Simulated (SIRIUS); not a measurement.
Crystal: CuO.

```
CELL_PARAMETERS angstrom
2.83633 0.00000 0.00000
-1.41816 2.45633 0.00000
0.00000 0.00000 2.76811
ATOMIC_POSITIONS crystal
Cu 0.00000 0.00000 0.00000
O 0.66667 0.33333 0.50000
```

Measurements of this composition are mostly on another form, of space group No. 15.

Base run:

| Quantity | Value |
| --- | --- |
| Program | SIRIUS 7.10.0 |
| Functional | LDA |
| Potentials or basis | PseudoDojo 0.4.1 PBE standard (scalar relativistic) |
| Cutoff | 1254 eV |
| Density cutoff | 5016 eV |
| k mesh | 9 × 9 × 8 |
| Occupations | fermi-dirac, width 0.05 eV |
| Spin | no spin polarisation |

Its results: band gap on the k mesh none (metal or under the smearing width); pressure -16.9 GPa.

Q: After a change of settings the same cell gave: band gap on the k mesh none (metal or under the smearing width); pressure -1.6 GPa. Which change was it?
A. functional from LDA to PW91; libxc names from ["XC_LDA_X", "XC_LDA_C_PW"] to ["XC_GGA_X_PW91", "XC_GGA_C_PW91"]
B. functional from LDA to BLYP; libxc names from ["XC_LDA_X", "XC_LDA_C_PW"] to ["XC_GGA_X_B88", "XC_GGA_C_LYP"]
C. functional from LDA to B86bPBE; libxc names from ["XC_LDA_X", "XC_LDA_C_PW"] to ["XC_GGA_X_B86_MGC", "XC_GGA_C_PBE"]
D. functional from LDA to revPBE; libxc names from ["XC_LDA_X", "XC_LDA_C_PW"] to ["XC_GGA_X_PBE_R", "XC_GGA_C_PBE"]

A: A.

Caveats: the potentials were made for another functional, which shifts forces and pressure; an odd number of electrons without spin polarisation forces a metal; a magnetic or distorted state may lie lower; the run has no spin polarisation; semilocal functionals often make such compounds metallic where correlation or magnetic order opens a gap, which also shifts bond lengths.

Not every run made on this cell is shown here.

Cost: 10 timed runs behind this (inputs of 2 atoms) took 51 to 52 s of wall time each (median 51 s), on one thread of Arm Neoverse V1. Of these: B86bPBE single point, 51 s; PW91 single point, 51 s; BLYP single point, 51 s; PBE single point, 51 s; revPBE single point, 52 s; LDA single point, 52 s. Each time covers all that its run computed. The hosts were shared, so the times are rough.
